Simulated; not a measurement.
Input and output of a single-point calculation on CdTe built on the wurtzite prototype (a PAW code, r2SCAN). The cell was relaxed with r2SCAN and then strained (epitaxial -3.0 % in the xy plane, free normal strain +2.30 %), with the atoms relaxed again with r2SCAN; k points keep the names of the unstrained zone.

Input file:
```yaml
crystal:
  lattice:
    - [4.4950851369, 0.0, 0.0]
    - [-2.2475425685, 3.8928579207, 0.0]
    - [0.0, 0.0, 7.7709696803]
  atoms:
    - { symbol: Cd, position: [0.3333333333, 0.6666666667, 0.0057345994] }
    - { symbol: Cd, position: [0.6666666667, 0.3333333333, 0.5057345994] }
    - { symbol: Te, position: [0.3333333333, 0.6666666667, 0.3692654006] }
    - { symbol: Te, position: [0.6666666667, 0.3333333333, 0.8692654006] }
kpoints:
  mp_grid: { grid: [6, 6, 4] }
  band_path:
    path:
      - [0.0, 0.0, 0.0]
      - [0.5, 0.0, 0.0]
      - [0.3333333333, 0.3333333333, 0.0]
      - [0.0, 0.0, 0.5]
      - [0.5, 0.0, 0.5]
      - [0.3333333333, 0.3333333333, 0.5]
    npoints: 1
hamiltonian:
  xc: r2scan
scf:
  occupations: { method: fixed }
  n_extra_bands: 5
output:
  forces: true
  stress: true
  eigenvalues: true
  write_density: true
  write_potential: true
  elf: true
  volumetric_format: npy
```

Command: `dft run input.yaml --threads 2 --pin off --max-ram 29491MiB --backend cpu --events-out ev --progress --plain --runs-dir out`. It took 9.4 s on 2 threads of AMD EPYC 7R13 Processor (Zen 3), on a shared host, load about 0.7 per core; peak host memory 0.73 GiB.

Output, abridged:
```
scf.n_extra_bands = 5 over 36 filled bands (N_el = 72.0): the run solves 41 bands
Functional definition: r2SCAN
Crystal: 4 atoms, lattice volume = 135.982 Å³
Basis set: ecut = 500 eV, 3479 PW (Γ)
Symmetry: 12 space group operations
Space group: P63mc (ITA 186)
k-points: 21 of 144 (time reversal used)
SCF 1 converged in 7 iterations: F = -30528.208446 eV  dr2 = 1.07e-8
SCF converged after 7 iterations
Free energy (F): -30528.208446 eV
Fermi energy:    7.345342 eV
--- Forces (eV/Å), atoms counted from 1 ---
  atom   1  Cd      0.00000      0.00000      0.00202
  atom   2  Cd      0.00000      0.00000      0.00202
  atom   3  Te      0.00000      0.00000    -0.00201
  atom   4  Te      0.00000      0.00000    -0.00201
--- Stress (GPa, compression-positive) ---
        2.275104       0.000000       0.000000
        0.000000       2.275104       0.000000
        0.000000       0.000000       0.007920
  P = ⅓ Tr σ = 1.5194 GPa (15.194 kbar)
```

Levels at the listed points, from bands.tsv (eV from the Fermi energy, bands near the gap, counted from 0):
```tsv
# k_distance	band_31	band_32	band_33	band_34	band_35	band_36	band_37	band_38	band_39
# fermi_ev = 7.345342
# [0, 0, 0] at k_distance = 0.000000
# [0.5, 0, 0] at k_distance = 0.807014
# [0.3333333333, 0.3333333333, 0] at k_distance = 1.272944
# [0, 0, 0.5] at k_distance = 2.288720
# [0.5, 0, 0.5] at k_distance = 3.095734
# [0.3333333333, 0.3333333333, 0.5] at k_distance = 3.561664
# levels_relative_to = fermi_ev
0.000	-0.736	-0.736	-0.392	0.000	0.000	1.150	2.414	4.828	5.073
0.807	-3.922	-2.921	-1.848	-1.650	-0.821	2.878	2.889	4.079	5.437
1.273	-4.087	-3.139	-2.146	-2.146	-1.924	3.257	4.362	4.362	6.602
2.289	-3.048	-0.392	-0.392	-0.392	-0.392	2.648	2.648	5.437	5.437
3.096	-4.467	-1.736	-1.736	-1.386	-1.386	2.379	2.379	4.120	4.120
3.562	-4.357	-2.609	-2.609	-1.469	-1.469	2.982	2.982	4.939	4.939
```
In order the rows are Γ, M, K, A, L, H.

Planar averages along the third cell vector, from rho_z.tsv and v_z.tsv (valence density with its augmentation; electrostatic potential energy of an electron, of which only differences have a meaning):
```csv
z (Å),ρ (e/Å³),v_es (eV)
0.00,1.273,3.34
0.39,0.778,5.53
0.65,0.315,7.20
1.04,0.079,9.94
1.30,0.060,10.85
1.68,0.083,10.68
1.94,0.125,9.17
2.33,0.328,7.32
2.72,0.830,8.66
2.98,0.905,7.79
3.37,0.723,3.20
3.63,0.993,2.18
4.02,1.223,4.08
4.27,0.778,5.53
4.66,0.184,8.14
4.92,0.079,9.94
5.31,0.062,10.99
5.70,0.101,10.10
5.96,0.158,8.17
6.35,0.490,7.63
6.61,0.830,8.66
6.99,0.827,6.31
7.25,0.723,3.20
7.64,1.179,2.60
```

r2SCAN gives a direct gap of 1.15 eV at Γ. Edges are sought over the mesh and the listed points. The mean pressure at these positions is +1.52 GPa, compression counted positive.

These are computed values for a spin-unpolarised cell that may be hypothetical; none is a measurement.

Spin-orbit coupling is left out, which matters wherever the heavy atoms make up the band edges.
